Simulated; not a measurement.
**CCl (chair-type functionalised monolayer): the band gap by level of theory**

All numbers come from an electronic-structure code. The cell comes from a prototype generator: it can be a known phase or a hypothetical one. Spin polarisation is off.

The cell is CCl (chair-type functionalised monolayer); cell and atoms were relaxed with r2SCAN. In-plane lattice: a = 2.905 Å, b = 2.905 Å, γ = 120.0°; thickness between the outer nuclei 4.00 Å. C is surrounded by 1 Cl at 1.74 Å and 3 C at 1.75 Å; Cl is surrounded by 1 C at 1.74 Å.

```cif
data_structure
_symmetry_space_group_name_H-M 'P 1'
_symmetry_Int_Tables_number 1
_cell_length_a 2.9051
_cell_length_b 2.9051
_cell_length_c 31.7137
_cell_angle_alpha 90.000
_cell_angle_beta 90.000
_cell_angle_gamma 120.000
_cell_volume 231.79
loop_
_atom_site_label
_atom_site_type_symbol
_atom_site_fract_x
_atom_site_fract_y
_atom_site_fract_z
_atom_site_occupancy
C1 C 0.33333 0.66667 0.32337 1
C2 C 0.66667 0.33333 0.30727 1
Cl1 Cl 0.33333 0.66667 0.37837 1
Cl2 Cl 0.66667 0.33333 0.25228 1
```
Two periodic directions, a and b.

Relaxed lattice by functional, symmetry kept:

| functional | k mesh | a (Å) | thickness (Å) |
| --- | --- | --- | --- |
| PBE | 12×12×1 | 2.912 | 4.02 |
| r2SCAN | 12×12×1 | 2.905 | 4.00 |
| PBEsol | 12×12×1 | 2.871 | 3.99 |
| LDA | 12×12×1 | 2.843 | 3.97 |
| HSE06 | 6×6×1 | 2.881 | 3.98 |

On this one geometry the levels give:

| level | k mesh | gap (eV) | kind | edges | least direct gap (eV) | rough cost |
| --- | --- | --- | --- | --- | --- | --- |
| LDA | 12×12×1 | 1.48 | direct | Γ | 1.48 | 6 core-seconds |
| PBE | 12×12×1 | 1.55 | direct | Γ | 1.55 | 9 core-seconds |
| r2SCAN | 12×12×1 | 1.77 | direct | Γ | 1.77 | 18 core-seconds |
| r2SCANh | 9×9×1 | 2.52 | direct | Γ | 2.52 | 9 core-minutes |
| HSE06 | 9×9×1 | 2.82 | direct | Γ | 2.82 | 5 core-minutes |
| PBE0 | 9×9×1 | 3.56 | direct | Γ | 3.56 | 5 core-minutes |

PBE: smearing of 0.02 eV; the others have fixed occupations.
Wave cutoffs: 420 eV, 500 eV (r2SCAN, r2SCANh). Run but not listed, since they were read on a mesh alone, on too coarse a mesh, or into states of the vacuum: LC-ωPBE.
Costs come from shared machines and give only the order; PBE's includes the band path. The runs had 4 threads of Arm Neoverse V1, with other jobs on the host.

The HSE06 gap is direct at Γ: 2.82 eV.

r2SCAN covers 17 % of the step from PBE to HSE06, while HSE06 needs about 16 times r2SCAN's rough cost (on a coarser mesh). All these functionals give a gap of the same kind, direct.
